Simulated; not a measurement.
# EuSi2: the cost of one run

Program: an electronic-structure code. Level of theory: DFT PBE+U (U_eff = 6 eV on Eu 4f), scalar-relativistic, plane waves, PAW. These are calculated values, not measurements.

## (1) The system as given

It takes space group I4_1/amd (No. 141, tetragonal). The conventional cell has a = 4.347 Å, b = 4.347 Å, c = 13.747 Å, α = 90.00°, β = 90.00°, γ = 90.00°. Eu (site symmetry -4m2) has 12 Si at 3.15 to 3.29 Å as nearest neighbours. Si (site symmetry 2mm) has 3 Si at 2.32 to 2.44 Å and 6 Eu at 3.15 to 3.29 Å as nearest neighbours.

As a file:

```xyz
6
Lattice="-2.1736 2.1736 6.8734 2.1736 -2.1736 6.8734 2.1736 2.1736 -6.8734" Properties=species:S:1:pos:R:3 pbc="T T T"
Eu    0.0000    2.1736    3.4367
Eu    0.0000    0.0000    0.0000
Si    2.1736    0.0000    2.2763
Si    0.0000    0.0000    8.0338
Si    2.1736    0.0000    4.5971
Si    0.0000    0.0000    5.7130
```

This cell comes from an earlier session at PBE+U (U_eff = 6 eV on Eu 4f): 21.649 Å³/atom at 0.01 GPa, on a 6×6×6 mesh.

## (2) Coarse mesh, to find the state of the open shells

Input file input.yaml:

```yaml
crystal:
  lattice:
    - [-2.1736074705, 2.1736074705, 6.8733852421]
    - [2.1736074705, -2.1736074705, 6.8733852421]
    - [2.1736074705, 2.1736074705, -6.8733852421]
  atoms:
    - { symbol: Eu, position: [0.75, 0.25, 0.5], spin: 7.0 }
    - { symbol: Eu, position: [0.0, 0.0, 0.0], spin: -7.0 }
    - { symbol: Si, position: [0.1655861824, 0.6655861824, 0.5] }
    - { symbol: Si, position: [0.5844138176, 0.5844138176, 0.0] }
    - { symbol: Si, position: [0.3344138176, 0.8344138176, 0.5] }
    - { symbol: Si, position: [0.4155861824, 0.4155861824, 0.0] }
basis:
  ecutwfc: 300
  ecutrho_ratio: 4
kpoints:
  mp_grid: { grid: [5, 5, 5] }
hamiltonian:
  xc: pbe
  hubbard: { sites: [{ species: Eu, l: f, u_eff: 6.0 }] }
scf:
  occupations: { method: gaussian, width: 0.05 }
output:
  forces: true
  stress: true
  eigenvalues: true
  populations: true
  hubbard: { sites: [{ species: Eu, l: f }] }
magnetization:
  spin_polarized: true
```

On the command line:

```
$ dft run input.yaml --threads 2 --pin off --max-ram 5120MiB --backend cpu --events-out ev --progress --plain --runs-dir out
```

Q: Estimate wall time and peak memory on 2 threads of Arm Neoverse V1, shared host.

About 19 s, with a peak of 0.4 GiB.
